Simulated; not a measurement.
CdI2, CdI2 type, relaxed with r2SCAN+rVV10 in a plane-wave code. The symmetry is P-3m1 (No. 164, trigonal); conventional cell a = 4.247 Å, c = 6.895 Å, 35.90 Å³ an atom. Cd has 6 I at 2.99 Å; I has 3 Cd at 2.99 Å.

The axes x, y and z are those of this cell:
```yaml
crystal:
  lattice:
    - [4.24701, 0.00000, 0.00000]
    - [-2.12350, 3.67802, 0.00000]
    - [0.00000, 0.00000, 6.89503]
  atoms:
    - { symbol: Cd, position: [0.00000, 0.00000, 0.00000] }
    - { symbol: I, position: [0.33333, 0.66667, 0.24939] }
    - { symbol: I, position: [0.66667, 0.33333, 0.75061] }
```

Unstrained: The PBE gap is indirect, 2.327 eV (k = (-0.120, 0.120, 0.214) to k = (0, 0.456, 0.359)), below the direct gap of 2.621 eV at Γ. r2SCAN gives an indirect gap of 2.777 eV, from k = (-0.120, 0.120, 0.214) to k = (0, 0.456, 0.359); the least direct gap is 3.145 eV at k = (0, 0.417, 1/4). The HSE06 gap is indirect, 3.284 eV (k = (-0.120, 0.120, 0.214) to k = (0, 0.456, 0.359)), below the direct gap of 3.654 eV at Γ. Meshes: PBE 12×12×4, r2SCAN 12×12×4, HSE06 6×6×4. Strains are changes of length per length. After each strain the atoms were relaxed again with r2SCAN+rVV10 within the symmetry that the strain leaves, so tilts or polar shifts that break it weren't tested; points keep the names that they have in the unstrained zone. (Simulation; spin polarisation is off.)

(1) Apply uniaxial +3.0 % along x, other directions held. How far does the gap move, against the unstrained cell?

(2) For epitaxial -1.5 % in the xy plane, how far does the free direction move, and what happens to the gap?

(3) Apply epitaxial +4.0 % in the xy plane, free normal strain -3.28 %. How far does the gap move, against the unstrained cell?

(4) Apply isotropic -1.0 % on every length. How far does the gap move, against the unstrained cell?

(5) Order the strained cells by their HSE06 gap, smallest first.
A. epitaxial -1.5 % in the xy plane
B. epitaxial +4.0 % in the xy plane
C. isotropic -1.0 % on every length

## Answers

(1) PBE: the gap goes from 2.327 to 2.303 eV (-0.024 eV); the edges go from (-0.120, 0.120, 0.214) → (0, 0.456, 0.359) to Γ–L (0.32) → (0, 0.456, 1/3). r2SCAN: the gap goes from 2.777 to 2.741 eV (-0.036 eV); the edges go from (-0.120, 0.120, 0.214) → (0, 0.456, 0.359) to Γ–L (0.32) → (0, 0.456, 1/3).

(2) The normal strain at zero normal stress is +1.17 %, 0.78 of the in-plane strain with the sign turned. PBE: the gap goes from 2.327 to 2.242 eV (-0.085 eV); the edges go from (-0.120, 0.120, 0.214) → (0, 0.456, 0.359) to (-0.083, 0.083, 0.281) → (0, 0.464, 3/8). r2SCAN: the gap goes from 2.777 to 2.694 eV (-0.083 eV); the edges go from (-0.120, 0.120, 0.214) → (0, 0.456, 0.359) to (-0.083, 0.083, 0.281) → (0, 0.464, 3/8). HSE06: the gap goes from 3.284 to 3.199 eV (-0.085 eV); the edges go from (-0.120, 0.120, 0.214) → (0, 0.456, 0.359) to (-0.083, 0.083, 0.281) → (0, 0.464, 3/8).

(3) PBE: the gap goes from 2.327 to 2.057 eV (-0.270 eV); it turns from indirect ((-0.120, 0.120, 0.214) → (0, 0.456, 0.359)) to direct (Γ). r2SCAN: the gap goes from 2.777 to 2.612 eV (-0.165 eV); it turns from indirect ((-0.120, 0.120, 0.214) → (0, 0.456, 0.359)) to direct (Γ). HSE06: the gap goes from 3.284 to 3.046 eV (-0.238 eV); it turns from indirect ((-0.120, 0.120, 0.214) → (0, 0.456, 0.359)) to direct (Γ).

(4) PBE: the gap goes from 2.327 to 2.273 eV (-0.054 eV); the edges go from (-0.120, 0.120, 0.214) → (0, 0.456, 0.359) to (-0.109, 0.109, 0.232) → (0, 0.453, 0.359). r2SCAN: the gap goes from 2.777 to 2.727 eV (-0.050 eV); the edges go from (-0.120, 0.120, 0.214) → (0, 0.456, 0.359) to (-0.109, 0.109, 0.232) → (0, 0.453, 0.359). HSE06: the gap goes from 3.284 to 3.229 eV (-0.055 eV); the edges go from (-0.120, 0.120, 0.214) → (0, 0.456, 0.359) to (-0.109, 0.109, 0.232) → (0, 0.453, 0.359).

(5) B (3.05 eV), A (3.20 eV), C (3.23 eV).

No spin-orbit coupling is included; it can move band edges with weight on the heavy atoms by tenths of an eV.

Where an edge lies off the special points, it is a point of the mesh or the k point where a search put PBE's edge or least direct gap, reused for the other functionals, whose own edges may lie a little apart.

Coordinates of k points refer to the reciprocal vectors of the primitive cell of the runs.

The meshes of the hybrids are coarse, so their gaps aren't converged to the digits shown.

Wall times with 3 atoms in the input: PBE single point (5 runs), 8.6 to 23 s each; r2SCAN single point (5 runs), 17 to 51 s each; HSE06 single point (4 runs), 5.5 to 7.2 min each. They ran on 4 threads of Intel Xeon at 2.5 GHz (Skylake/Cascade Lake). Launch command: `dft run input.yaml --threads 4 --pin off --max-ram 4608MiB --backend cpu --events-out ev --progress --plain --runs-dir out`. The times give a sense of scale, and aren't a controlled comparison. The hosts were shared, and the program was a development build.
